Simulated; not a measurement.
Below is a relaxed structure of Ca2SiS4. The cell was found from a structure generator's guess, not taken from experiment.

Level of theory: DFT PBE, scalar-relativistic, plane waves, PAW. Cutoff 420 eV, Γ-centred mesh, Gaussian smearing, no spin polarisation.

```cif
data_structure
_symmetry_space_group_name_H-M 'P 1'
_symmetry_Int_Tables_number 1
_cell_length_a 6.5991
_cell_length_b 6.5991
_cell_length_c 4.5440
_cell_angle_alpha 90.000
_cell_angle_beta 90.000
_cell_angle_gamma 90.000
_cell_volume 197.88
loop_
_atom_site_label
_atom_site_type_symbol
_atom_site_fract_x
_atom_site_fract_y
_atom_site_fract_z
_atom_site_occupancy
Ca1 Ca 0.50000 0.00000 0.00000 1
Ca2 Ca 0.00000 0.50000 0.00000 1
Si1 Si 0.00000 0.00000 0.50000 1
S1 S 0.78837 0.21163 0.30674 1
S2 S 0.21163 0.78837 0.30674 1
S3 S 0.21163 0.21163 0.69326 1
S4 S 0.78837 0.78837 0.69326 1
```

Energies over the elements count from the elements' standard structures at the same level, with no fitted energy shifts.

**Question.** What space group does it have?

**Answer.** P-42m (No. 111). Conventional cell: a = 6.599 Å, c = 4.544 Å. Ca has 4 S at 2.74 Å; Si has 4 S at 2.16 Å; S has 1 Si at 2.16 Å and 2 Ca at 2.74 Å.

**Question.** What is its formation energy per atom?

**Answer.** −1.379 eV/atom. Whether it is stable depends on the other phases of the system, which aren't compared here.

**Question.** Is it a metal?

**Answer.** No, the gap on the 4×4×6 mesh is 2.56 eV.

**Question.** From what recipe could a structure generator have reached it?

**Answer.** One such recipe: ordered mixture with vacancies on the cation sites of zinc blende (P-42m, No. 111). Other recipes can lead to the same cell.

The last run used a 4×4×6 mesh (in the run's order of axes) for its 7-atom cell and Gaussian smearing of 0.02 eV. Kohn–Sham gaps at this level usually fall short of measured ones. The reference form of S is held partly by dispersion forces, which this level lacks. A structure relaxed within its symmetry needn't be a true minimum.

Wall times with 7 atoms in the input, where recorded: PBE single point, 16 s; PBE cell relaxation (2 runs), 80 s to 4 min each. They ran on one thread of Intel Xeon at 2.5 GHz (Skylake/Cascade Lake). Launch command: `dft run input.yaml --threads 1 --pin off --max-ram 2560MiB --backend cpu --events-out ev --progress --plain --runs-dir out`. This isn't a like-for-like benchmark. The hosts were shared, so the times are rough. The program was a development build.
